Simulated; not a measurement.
Calculated with an electronic-structure code: CeCo$_{2}$Si$_{2}$, settings compared

The command:

```bash
dft run input.yaml --threads 1 --pin off --max-ram 2560MiB --backend cpu --events-out ev --progress --plain --runs-dir out
```

input.yaml:

```yaml
crystal:
  lattice:
    - [0.0, 4.13947, 0.0]
    - [4.13947, 0.0, 0.0]
    - [2.069735, 2.069735, -4.89483]
  atoms:
    - { symbol: Co, position: [0.75, 0.25, 0.5] }
    - { symbol: Co, position: [0.25, 0.75, 0.5] }
    - { symbol: Si, position: [0.375, 0.375, 0.25] }
    - { symbol: Si, position: [0.625, 0.625, 0.75] }
    - { symbol: Ce, position: [0.0, 0.0, 0.0] }
  symmetry: { tolerance: 0.0003 }
kpoints:
  mp_grid: { grid: [5, 5, 5], shift: [0, 0, 0] }
magnetization:
  spin_polarized: false
scf:
  occupations: { method: gaussian, width: 0.0315 }
hamiltonian:
  pseudopotentials: { kind: paw }
  xc: pbe
basis:
  ecutwfc: 420
output:
  forces: true
  stress: true
  eigenvalues: true
  write_density: true
  write_potential: true
  elf: true
  volumetric_format: npy
```

Origin of the cell: a known structure type with other elements, at an estimated volume, so it need not be a known compound.

Output of this run (shortened):

```
band count auto-derived: 37 (N_el = 54.0; filled up to band 27; 33 by the electrons, moments and atoms)
Pseudopotentials: kind: paw
Pseudopotential: Co, paw, valence charge 17, recommended cutoff 420 eV (normal), Co.paw
Pseudopotential: Si, paw, valence charge 4, recommended cutoff 420 eV (normal), Si.paw
Pseudopotential: Ce, paw, valence charge 12, recommended cutoff 420 eV (normal), Ce.paw
Functional definition: PBE
  exchange = pbe_x(kappa = kappa, mu = beta*pi^2/3)
  correlation = pbe_c(beta = beta)
Crystal: 5 atoms, lattice volume = 83.874 Å³
Basis set: ecut = 420 eV, 1661 PW (Γ), exchange–correlation on 60×60×80 points (8 copies of the dense FFT grid, shifted against one another)
Bands: 37, of which v1, the nominal top of the filled ones, is band 27 counted from 1 (26 counted from 0)
Symmetry: 16 space group operations
[… 8 lines left out …]
Initial density: superposition of atomic densities (neutral atoms: chi_scale 0, normalization atom), corrected by the library's trained network
Functional: x = pbe(κ = 0.804, μ = 0.219515), c = pbe(β = 0.066725)
SCF iter   1: F=—  HF=-18102.851410 eV  Δρ=1.07e-2  dr2=9.62e-2
SCF iter   2: F=—  HF=-18102.850710 eV  Δρ=4.46e-3  dr2=1.64e-2  defer=22
SCF iter   3: F=—  HF=-18102.851623 eV  Δρ=1.30e-3  dr2=1.75e-3  defer=24
SCF iter   4: F=—  HF=-18102.851592 eV  Δρ=8.78e-4  dr2=5.44e-4  defer=24
SCF iter   5: F=—  HF=-18102.851550 eV  Δρ=2.90e-4  dr2=8.39e-5  defer=24
SCF iter   6: F=—  HF=-18102.851554 eV  Δρ=3.77e-5  dr2=1.96e-6  defer=24
SCF iter   7: F=—  HF=-18102.851554 eV  Δρ=2.54e-5  dr2=3.55e-7  defer=24
SCF iter   8: F=-18102.851554 eV  HF=-18102.851554 eV  Δρ=7.29e-6  dr2=5.70e-8
SCF 1 converged in 8 iterations: F = -18102.851554 eV  dr2 = 5.70e-8
SCF converged after 8 iterations
Free energy (F): -18102.851554 eV
Harris-Foulkes:  -18102.851554 eV  (|F-HF|=4.62e-8)
Internal energy: -18102.847004 eV  (E = F + TS)
E sigma→0 (E₀):  -18102.849279 eV
Entropy (-TS):   -0.004550 eV (-0.910 meV/atom)
Fermi energy:    13.016736 eV
--- Per-component energies (eV) ---
  E_band       = -626.495118
  E_kinetic    = 1361.554319
  E_local      = -8576.669774  (includes V_loc(G=0)·N_el)
  E_nonlocal   = 910.992187
  E_hartree    = 3688.678515
  E_xc         = -653.299256
  E_vxc        = -753.745258  (∫ρ·V_xc dr)
  E_paw        = -9532.244313  (= ΣΔE_a)
  E_vpaw       = -945.980923  (= ΣTr[D̂ρ^β])
  E_aug_tail   = 0.000148  (compensation charges beyond the density's cutoff)
  E_ewald      = -5301.858830
  E_smearing   = -0.004550  (= −TS)
  Σ components = -18102.851554   (vs F -18102.851554, Δ=0.00e0)
--- Forces (eV/Å), atoms counted from 1 ---
  atom   1  Co     0.000000     0.000000     0.000000
  atom   2  Co    -0.000000     0.000000    -0.000000
  atom   3  Si     0.000000     0.000000    -0.848772
  atom   4  Si    -0.000000     0.000000     0.848772
  atom   5  Ce     0.000000     0.000000     0.000000
  max |Σ_I F_I| component: 0.0 eV/Å
--- Stress (GPa, compression-positive) ---
      -14.734651      -0.000000       0.000000
       -0.000000     -14.734651       0.000000
        0.000000       0.000000      -8.703683
  P = ⅓ Tr σ = -12.7243 GPa (-127.243 kbar)
```

The same input was run again with these changes:

1. `accuracy` default → high
2. `scf.algorithm` default → direct_min
3. `kpoints.KSPACING` default → 0.3; `scf.max_iter` default → 50

| run | end | SCF iterations | P (GPa) | max force component (eV/Å) | gap on mesh (eV) | moment (μB) | ΔE(σ→0) (meV/atom) |
| --- | --- | --- | --- | --- | --- | --- | --- |
| base | converged | 8 | -12.72 | 0.849 | none | – | 0 |
| 1 | converged | 11 | -12.72 | 0.849 | none | – | 0.00 |
| 2 | converged | 6 | -12.72 | 0.849 | none | – | 0.00 |
| 3 | input refused | 0 | – | – | – | – | – |

Energies are compared only where functional, datasets, charge and starting cell are the same.

Caveats of the base run: f shells without a U or exact exchange are poorly placed; no spin polarisation, so a magnetic state may lie lower; no spin-orbit coupling, though heavy elements are present; the k mesh is coarse if the cell is a metal.

The base run took 5.7 s of wall time on 1 CPU thread(s) of a shared host, from the program's own first density.
